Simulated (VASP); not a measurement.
## From an unnamed-code input to VASP: HgS (strained zincblende)

Unnamed-code input

```yaml
crystal:
  lattice:
    - [0.0, 2.8910566469, 3.0758320567]
    - [2.8910566469, 0.0, 3.0758320567]
    - [2.8910566469, 2.8910566469, 0.0]
  atoms:
    - { symbol: Hg, position: [0.0, 0.0, 0.0] }
    - { symbol: S, position: [0.25, 0.25, 0.25] }
kpoints:
  mp_grid: { grid: [8, 8, 8] }
  band_path:
    path:
      - [0.0, 0.0, 0.0]
      - [-0.5, -0.5, 0.0]
      - [-0.375, -0.375, 0.25]
      - [-0.375, 0.0, 0.375]
      - [0.0, 0.0, 0.5]
      - [-0.5, -0.25, 0.25]
    npoints: 1
hamiltonian:
  xc: pbe
scf:
  occupations: { method: fermi_dirac, width: 0.02 }
  n_extra_bands: 4
output:
  forces: true
  stress: true
  eigenvalues: true
```

Problem. Which VASP files do the same job?

Solution. 

INCAR

```
LCHARG = .FALSE.
NSW = 0
PREC = Accurate
NELM = 120
LASPH = .TRUE.
NBANDS = 16
SIGMA = 0.02
ENCUT = 520
EDIFF = 1E-7
GGA = PE
ISMEAR = -1
ISIF = 2
LWAVE = .FALSE.
IBRION = -1
LREAL = .FALSE.
```

KPOINTS

```
KPOINTS created by Atomic Simulation Environment
0
Gamma
8 8 8
0 0 0
```

KPOINTS_OPT

```
special points
6
Reciprocal
0.0000000000 0.0000000000 0.0000000000 1
-0.5000000000 -0.5000000000 0.0000000000 1
-0.3750000000 -0.3750000000 0.2500000000 1
-0.3750000000 0.0000000000 0.3750000000 1
0.0000000000 0.0000000000 0.5000000000 1
-0.5000000000 -0.2500000000 0.2500000000 1
```

POSCAR

```
Hg S
 1.0000000000000000
     0.0000000000000000    2.8910566469000001    3.0758320566999999
     2.8910566469000001    0.0000000000000000    3.0758320566999999
     2.8910566469000001    2.8910566469000001    0.0000000000000000
 Hg  S
   1   1
Cartesian
  0.0000000000000000  0.0000000000000000  0.0000000000000000
  1.4455283234500000  1.4455283234500000  1.5379160283499997
```

VASP ran with the recommended PBE PAW datasets (18 valence electrons in the cell). Other inputs would serve too.

|  | unnamed code | VASP |
| --- | --- | --- |
| gap between bands v and c | 0.00 eV | 0.00 eV |
| least direct gap | 0.00 eV | 0.00 eV |
| pressure | 2.4 GPa | 2.7 GPa |

Datasets and cutoffs are each program's own. VASP's cell holds 18 valence electrons and the unnamed code's 26. The unnamed code's stress includes a Pulay correction; VASP's doesn't.
